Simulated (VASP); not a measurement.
# Settings for GaAs: bands with their orbital characters

GaAs, F-43m (no. 216), 2 atoms in the cell. PBE, projected bands; PAW potentials As, Ga_d (PBE set). VASP 6.6.1.

Wanted: smallest gap over path and mesh within 0.01 eV; orbital make-up of the valence top within 0.02; orbital make-up of the conduction bottom within 0.02.

POSCAR:
```
GaAs
1.0
    0.0000000000      2.8268500000      2.8268500000
    2.8268500000      0.0000000000      2.8268500000
    2.8268500000      2.8268500000      0.0000000000
As Ga
1 1
Direct
    0.7500000000      0.7500000000      0.7500000000
    0.0000000000      0.0000000000      0.0000000000
```

The series start from Cutoff ENCUT (eV): 500; k mesh: 7 × 7 × 7; PREC: Accurate; Solver at the extra k points: default. Each series keeps the choices made before it, and each single choice may use up half of a tolerance.

## Cutoff ENCUT (eV)

| Cutoff ENCUT (eV) | Smallest gap over path and mesh (eV) | Orbital make-up of the valence top, largest deviation | Orbital make-up of the conduction bottom, largest deviation |
|---|---|---|---|
| 300 | 0.518 | 0.001 | 0.000 |
| 400 | 0.519 | 0.002 | 0.000 |
| 500 | 0.519 | 0.001 | 0.000 |
| 700 (reference) | 0.519 | 0.000 | 0.000 |

Chosen: 300, the loosest value from which every tighter one stays within half of the tolerance.

## k mesh

| k mesh | Smallest gap over path and mesh (eV) | Orbital make-up of the valence top, largest deviation | Orbital make-up of the conduction bottom, largest deviation |
|---|---|---|---|
| 3 × 3 × 3 | 0.493 | 0.004 | 0.001 |
| 5 × 5 × 5 | 0.514 | 0.001 | 0.000 |
| 7 × 7 × 7 | 0.518 | 0.000 | 0.000 |
| 9 × 9 × 9 | 0.519 | 0.000 | 0.000 |
| 12 × 12 × 12 (reference) | 0.520 | 0.000 | 0.000 |

Chosen: 7 × 7 × 7.

## PREC

| PREC | Smallest gap over path and mesh (eV) | Orbital make-up of the valence top, largest deviation | Orbital make-up of the conduction bottom, largest deviation |
|---|---|---|---|
| Accurate | 0.518 | 0.000 | 0.000 |
| Normal | 0.518 | 0.001 | 0.000 |
| Single | 0.519 | 0.001 | 0.000 |

Chosen: Accurate.

## Solver at the extra k points

| Solver at the extra k points | Smallest gap over path and mesh (eV) | Orbital make-up of the valence top, largest deviation | Orbital make-up of the conduction bottom, largest deviation |
|---|---|---|---|
| default | 0.518 | 0.000 | 0.000 |
| KPOINTS_OPT_MODE 2 | 0.518 | 0.001 | 0.000 |
| KPOINTS_OPT_NKBATCH 4 | 0.518 | 0.000 | 0.000 |

Chosen: default.

## All choices together

| Input | Smallest gap over path and mesh (eV) | Orbital make-up of the valence top, largest deviation | Orbital make-up of the conduction bottom, largest deviation |
|---|---|---|---|
| program defaults, k points 0.5 per Å apart (naive) | 0.500 | 0.002 | 0.001 |
| chosen settings | 0.518 | 0.001 | 0.000 |
| reference settings throughout | 0.520 | 0.000 | 0.000 |

The tolerance is met.

## The input

INCAR:
```
ALGO = Normal ; EDIFF = 1E-6
ENCUT = 300 ; GGA = PE
ISMEAR = 0 ; KPAR = 2
LASPH = True ; LCHARG = False
LORBIT = 11 ; LREAL = False
LWAVE = False ; NBANDS = 16
NELM = 120 ; PREC = Accurate
SIGMA = 0.02
```

KPOINTS:
```
Automatic mesh
0
Gamma
  7 7 7
  0 0 0
```

KPOINTS_OPT:
```
path GXWKGLUWLK,UX
10
line-mode
reciprocal
 0.0000000000  0.0000000000  0.0000000000  G
 0.5000000000  0.0000000000  0.5000000000  X

 0.5000000000  0.0000000000  0.5000000000  X
 0.5000000000  0.2500000000  0.7500000000  W

 0.5000000000  0.2500000000  0.7500000000  W
 0.3750000000  0.3750000000  0.7500000000  K

 0.3750000000  0.3750000000  0.7500000000  K
 0.0000000000  0.0000000000  0.0000000000  G

 0.0000000000  0.0000000000  0.0000000000  G
 0.5000000000  0.5000000000  0.5000000000  L

 0.5000000000  0.5000000000  0.5000000000  L
 0.6250000000  0.2500000000  0.6250000000  U

 0.6250000000  0.2500000000  0.6250000000  U
 0.5000000000  0.2500000000  0.7500000000  W

 0.5000000000  0.2500000000  0.7500000000  W
 0.5000000000  0.5000000000  0.5000000000  L

 0.5000000000  0.5000000000  0.5000000000  L
 0.3750000000  0.3750000000  0.7500000000  K

 0.6250000000  0.2500000000  0.6250000000  U
 0.5000000000  0.0000000000  0.5000000000  X
```

Commands:
```
cat potpaw_PBE.64/As/POTCAR potpaw_PBE.64/Ga_d/POTCAR > POTCAR
mpirun -np 2 vasp_std > vasp.out
```

The chosen input took VASP 6.6.1 5.7 s on 2 cores (AMD EPYC 9R45 (Zen 5)), a shared host.
